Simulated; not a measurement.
PdPt3S8 (P-1) at 2 levels of theory

One geometry, relaxed with PBE; plane waves with PAW potentials, scalar-relativistic. No spin polarisation. Gaps are the least over mesh and band path; pressure is positive in compression.

Space group P-1 (No. 2). a = 5.477 Å, b = 5.565 Å, c = 9.317 Å, α = 89.56°, β = 89.67°, γ = 89.97°
```
atom  site  symmetry       x       y       z
  Pd    1a        -1  0.0000  0.0000  0.0000
  Pt    1f        -1  0.5000  0.0000  0.5000
  Pt    1e        -1  0.5000  0.5000  0.0000
  Pt    1g        -1  0.0000  0.5000  0.5000
   S    2i         1  0.8926  0.8868  0.4316
   S    2i         1  0.6053  0.1145  0.9313
   S    2i         1  0.3913  0.6132  0.5684
   S    2i         1  0.1072  0.3875  0.0680
```

```csv
level,cutoff (eV),k mesh,gap (eV),pressure (GPa)
PBE,420,6×6×4,1.02,0.0
```

**Question.** What comes out on the same cell with r2SCAN?

**Answer.**
```
 level  cutoff (eV)  k mesh  gap (eV)  pressure (GPa)
r2SCAN          500   6×6×4      1.17            -2.0
```

Spin-orbit coupling matters for the bands of heavy elements and is left out. The cell holds layers, chains or molecules and no dispersion correction was added, so their binding is poorly described.

The cell was found from a structure generator's guess, not taken from experiment.

Wall-clock times with 12 atoms in the input, where recorded: PBE single point, 68 s; PBE cell relaxation, 73 s; r2SCAN single point, 1.7 min. They ran on 4 threads of Intel Xeon 6975P-C (Granite Rapids). This isn't a like-for-like benchmark. The hosts were shared, so the times are rough. The program was a development build.
